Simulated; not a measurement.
Theory: DFT PBE, scalar-relativistic, plane waves, PAW. All cells share a 420 eV cutoff and Γ-centred k meshes spaced at most about 0.3 Å⁻¹ (about 0.25 or finer for metals, 2π included). Spin is collinear in cells that carry moments; the others ran without spin or lost their moments.

These are static total energies at zero pressure.

Compare these two cells of Zr3NbTe2, each relaxed at this level.

A. (no moments)

Space group P6/mmm (No. 191). a = 5.834 Å, b = 5.834 Å, c = 4.795 Å, α = 90.00°, β = 90.00°, γ = 120.00°
```
atom  site  symmetry       x       y       z
  Zr    3g       mmm  0.5000  0.0000  0.5000
  Nb    1a     6/mmm  0.0000  0.0000  0.0000
  Te    2c      -6m2  0.3333  0.6667  0.0000
```

B. (parallel moments up to 1.5 μB)

Space group P6mm (No. 183). a = 6.101 Å, b = 6.101 Å, c = 4.737 Å, α = 90.00°, β = 90.00°, γ = 120.00°
```tsv
atom	site	symmetry	x	y	z
Zr	3c	2mm	0.0000	0.5000	0.9856
Nb	1a	6mm	0.0000	0.0000	0.2393
Te	2b	3m.	0.6667	0.3333	0.4869
```

**Question.** Which is lower in energy, and by how much?

**Answer.** B is lower, by 14 meV/atom. A has space group P6/mmm (No. 191), 23.6 Å³/atom and no gap on its mesh; B has space group P6mm (No. 183), 25.4 Å³/atom and no gap. Counting Te atoms around Nb and Zr (those within 1.25 times the shortest such distance or 1.15 times the sum of covalent radii; the shortest distance is added where it is long for a bond), A has Zr 4, Nb 6 and B has Zr 4, Nb 6 from 3.7 Å. Their magnetic states differ too, which can make part of the margin. The lower one is the more open, so pressure narrows the difference. Even the lower one lies +0.13 eV/atom against the reference forms of the elements (uncorrected), so neither is stable at this level. Both come from invented guesses.

For metals, differences of a few meV/atom aren't resolved. Spin–orbit coupling, which can matter for Te, is left out. Another magnetic order may lie lower. Cells relaxed within their symmetry can be saddle points.
